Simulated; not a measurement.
**BiAsO₄: input and output**

input.yaml

```yaml
crystal:
  lattice:
    - [5.769364, -0.180916, -1.707484]
    - [0.26978, 5.638509, -0.305197]
    - [-0.363766, 0.250648, 5.056521]
  atoms:
    - { symbol: Bi, position: [0.590987, 0.704414, 0.082502] }
    - { symbol: Bi, position: [0.477956, 0.209153, 0.296231] }
    - { symbol: As, position: [0.336397, 0.675534, 0.476839] }
    - { symbol: As, position: [0.743058, 0.232406, 0.908112] }
    - { symbol: O, position: [0.987986, 0.471653, 0.266965] }
    - { symbol: O, position: [0.922389, 0.313773, 0.575297] }
    - { symbol: O, position: [0.837035, 0.599058, 0.756086] }
    - { symbol: O, position: [0.96128, 0.868754, 0.013117] }
    - { symbol: O, position: [0.951647, 0.802662, 0.519007] }
    - { symbol: O, position: [0.114881, 0.037899, 0.372798] }
    - { symbol: O, position: [0.269429, 0.30225, 0.652627] }
    - { symbol: O, position: [0.206471, 0.988656, 0.787481] }
kpoints:
  mp_grid: { grid: [3, 3, 4], shift: [0.5, 0.0, 0.5] }
magnetization:
  spin_polarized: false
scf:
  occupations: { method: fermi_dirac }
  lower_state_search: "off"
  max_iter: 200
hamiltonian:
  pseudopotentials: { kind: paw }
  xc: r2scan
basis:
  ecutwfc: 500
  fft_grid_basis: typed
output:
  forces: true
  stress: true
  eigenvalues: true
  bader: true
  populations: true
  elf: true
  write_potential: true
  volumetric_format: npy
  dos:
    e_range: [-12, 8]
    de: 0.05
    projected: { site_lists: { As: [As], Bi: [Bi], O: [O] } }
checkpoint:
  read: saved_state
```

The run starts from an earlier solution of this cell. 

Excerpt of what it printed:

```
SCF iter   1: F=-39066.6099 eV  Δρ=2.56e-3  dr2=2.08e-3  dr2_τ=3.15e-3
SCF iter   2: F=-39066.6118 eV  Δρ=3.14e-4  dr2=1.05e-4  dr2_τ=4.02e-5
SCF iter   3: F=-39066.6118 eV  Δρ=1.22e-4  dr2=2.90e-5  dr2_τ=1.93e-6
SCF iter   4: F=-39066.6118 eV  Δρ=4.77e-5  dr2=3.58e-6  dr2_τ=2.54e-7
SCF iter   5: F=-39066.6118 eV  Δρ=1.47e-5  dr2=3.27e-7  dr2_τ=3.64e-8
SCF iter   6: F=-39066.6118 eV  Δρ=3.94e-6  dr2=2.62e-8  dr2_τ=1.31e-9
Free energy (F): -39066.6118 eV
Harris-Foulkes:  -39066.6118 eV  (|F-HF|=1.69e-8)
Internal energy: -39066.3617 eV  (E = F + TS)
E sigma→0 (E₀):  -39066.4868 eV
Entropy (-TS):   -0.2500 eV (-20.836 meV/atom)
Fermi energy:    9.2863 eV
--- Stress (GPa, compression-positive) ---
      -13.3141      -2.0856      -0.8260
       -2.0856       2.6940       1.1923
       -0.8260       1.1923       4.4800
  P = ⅓ Tr σ = -2.0467 GPa (-20.467 kbar)
--- Löwdin populations: 12 sites ---
  site symbol       q [e]
     0     Bi     14.0390
     1     Bi     14.1503
     2     As     14.3803
     3     As     14.3674
     4      O      6.4298
     5      O      6.2588
     6      O      6.3467
     7      O      6.3678
     8      O      6.2525
     9      O      6.2670
    10      O      6.3956
    11      O      6.3242
  spilling = 0.0039 (of n_electrons = 108.0000)
--- Bader charges: 12 sites ---
  site symbol  charge [e]  shift [e]
     0     Bi      1.1801     0.0000
     1     Bi      1.0219     0.0000
     2     As      0.7126     0.0011
     3     As      0.7426     0.0012
     4      O     -0.6248     0.0008
     5      O     -0.3666     0.0003
     6      O     -0.4568     0.0003
     7      O     -0.5052     0.0004
     8      O     -0.3408     0.0001
     9      O     -0.3865     0.0003
    10      O     -0.5523     0.0002
    11      O     -0.4242     0.0000
```

Origin: a disordered cell, so it need not be a known compound. Caveats: many states at the Fermi level without spin polarisation, so a magnetic state may lie lower; the k mesh is coarse if the cell is a metal; atoms or cell far from equilibrium.

Timing: the run behind this (12 atoms in its input) took 67 s of wall time on 2 threads (processor not recorded). The program was a development build.
